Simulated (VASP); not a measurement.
# Mg₅Te: convergence, self-consistent run

Mg₅Te, P1 (no. 1), 48 atoms in the cell. PBE; PAW potentials Te, Mg (PBE set). VASP 6.6.1.

Wanted: energy within 2 meV/atom; forces within 0.01 eV/Å.

What the run is for: forces in a large cell; Cell repeated: 2 × 2 × 2; Program: vasp_std.

POSCAR:
```
Mg5Te
1.0
    5.5777240398      3.2203004758     10.5699837916
   -5.5777240398      3.2203004758     10.5699837916
    0.0000000000     -6.4406009518     10.5699837916
Te Mg
8 40
Direct
    0.2504200000      0.2451130000      0.2525380000
    0.2480860000      0.2500220000      0.7505980000
    0.2534630000      0.7454340000      0.2511220000
    0.2452950000      0.7507480000      0.7532950000
    0.7550300000      0.2494140000      0.2514160000
    0.7544040000      0.2506610000      0.7447210000
    0.7527270000      0.7480060000      0.2502950000
    0.7482920000      0.7463760000      0.7560370000
    0.4151840000      0.4129680000      0.4147040000
    0.4159020000      0.4128510000      0.9147510000
    0.4146960000      0.9167290000      0.4153450000
    0.4241200000      0.9091670000      0.9093300000
    0.9179600000      0.4084110000      0.4171240000
    0.9136810000      0.4170090000      0.9152790000
    0.9204360000      0.9117810000      0.4112110000
[... 20 lines left out ...]
    0.1643730000      0.5006910000      0.8347460000
    0.6612670000      0.0065830000      0.3297860000
    0.6676060000      0.0017130000      0.8330810000
    0.6616540000      0.4971330000      0.3386270000
    0.6692630000      0.4988270000      0.8314360000
    0.3317440000      0.1653270000      0.0052080000
    0.3331950000      0.1633230000      0.5026750000
    0.3375520000      0.6648550000     -0.0041980000
    0.3323570000      0.6685910000      0.4960940000
    0.8332380000      0.1612500000      0.0047940000
    0.8365140000      0.1635610000      0.5018340000
    0.8381920000      0.6681040000     -0.0033000000
    0.8333700000      0.6665520000      0.5027920000
```

The series start from Plane-wave cutoff (eV): 230; Projection operators (LREAL): Auto, ROPT -0.00025; Electronic threshold (eV): 1e-5; Parallel layout: defaults; Program: vasp_std; Bands a block (NSIM): NSIM=4; Data layout and linear algebra: defaults. Each series keeps the choices made before it, and each single choice may use up half of a tolerance.

## Plane-wave cutoff (eV)

| Plane-wave cutoff (eV) | Energy less reference (meV/atom) | Forces, largest deviation (eV/Å) | SCF iterations | Time (s) |
|---|---|---|---|---|
| 180 | 3.0 | 0.003 | 15 | 55 |
| 200 | 2.1 | 0.002 | 15 | 73 |
| 230 | 1.1 | 0.003 | 15 | 89 |
| 260 | 0.5 | 0.003 | 15 | 96 |
| 320 (reference) | 0.0 | 0.000 | 14 | 102 |

Chosen: 260, the loosest value from which every tighter one stays within half of the tolerance.

## Projection operators (LREAL)

| Projection operators (LREAL) | Energy less reference (meV/atom) | Forces, largest deviation (eV/Å) | SCF iterations |
|---|---|---|---|
| Auto, ROPT -0.005 | 1.5 | 0.111 | 15 |
| Auto, ROPT -0.002 | 2.0 | 0.018 | 15 |
| Auto, ROPT -0.001 | -0.2 | 0.008 | 15 |
| Auto, ROPT -0.0005 | -0.5 | 0.006 | 15 |
| Auto, ROPT -0.00025 | -0.1 | 0.001 | 15 |
| Auto, ROPT -0.0001 | -0.1 | 0.000 | 15 |
| False (reference) | 0.0 | 0.000 | 15 |

Chosen: Auto, ROPT -0.00025.

## Electronic threshold (eV)

| Electronic threshold (eV) | Energy less reference (meV/atom) | Forces, largest deviation (eV/Å) | SCF iterations | Time (s) |
|---|---|---|---|---|
| 0.001 | 0.0 | 0.007 | 11 | 49 |
| 0.0001 | 0.0 | 0.008 | 12 | 53 |
| 1e-5 | 0.0 | 0.000 | 15 | 96 |
| 1e-6 | 0.0 | 0.000 | 16 | 80 |
| 1e-7 (reference) | 0.0 | 0.000 | 17 | 89 |

Chosen: 1e-5.

## Parallel layout

| Parallel layout | Energy less reference (meV/atom) | Forces, largest deviation (eV/Å) | SCF iterations | Time (s) |
|---|---|---|---|---|
| defaults | 0.0 | 0.000 | 15 | 96 |
| NCORE=2 | 0.0 | 0.000 | 15 | 64 |
| NCORE=4 | 0.0 | 0.000 | 15 | 58 |
| NCORE=8 | 0.0 | 0.000 | 15 | 58 |
| NPAR=2 | 0.0 | 0.000 | 15 | 60 |

Chosen: NCORE=4, the fastest of those that stay within half of the tolerance.

## All choices together

| Input | Energy less reference (meV/atom) | Forces, largest deviation (eV/Å) | Time (s) |
|---|---|---|---|
| the program's defaults (naive) | 1.1 | 0.054 | 25 |
| chosen settings | 0.3 | 0.001 | 58 |
| reference settings throughout | 0.0 | 0.000 | 76 |

The tolerance is met.

## The input

INCAR:
```
SYSTEM = Mg5Te
GGA      = PE             ! functional
ISMEAR   = 1              ! smearing method
SIGMA    = 0.1            ! smearing width, eV
LWAVE    = .FALSE.        ! write WAVECAR
LCHARG   = .FALSE.        ! write CHGCAR
ISIF     = 2              ! what is computed and relaxed
ISYM     = 0            
PREC     = Accurate       ! precision mode
LASPH    = .TRUE.         ! aspherical terms in the spheres
LREAL    = Auto         
ALGO     = Normal         ! electronic algorithm
EDIFF    = 1E-5           ! SCF threshold, eV
NELM     = 120            ! most SCF steps
GGA_COMPAT= .FALSE.      
ENCUT    = 260            ! plane-wave cutoff, eV
ROPT     = -0.00025 -0.00025
NCORE    = 4            
NSIM     = 4             
```

KPOINTS:
```
k-points
0
Gamma
  1 1 1
```

Commands:
```
cat potpaw_PBE.64/Te/POTCAR potpaw_PBE.64/Mg/POTCAR > POTCAR
mpirun -np 8 vasp_std > vasp.out
```

Limits: Only the k mesh 1 × 1 × 1 was run, so its error is untested.

The chosen input took VASP 6.6.1 58 s on 8 cores (AMD EPYC 7R43 (Zen 3)), a shared host.

## An input that fails: Gamma-only program on a mesh of k points

VASP's message: You are using the Gamma-point-only version with more than one k-point or some other non-Gamma k-point.

k mesh: 1 × 1 × 1 becomes 2 × 2 × 2.

Changes against the starting input:
```
- NELM = 120
+ NELM = 57
- vasp_std
+ vasp_gam
(KPOINTS)
-k-points
+Automatic mesh
-  1 1 1
+  2 2 2
+  0 0 0
```
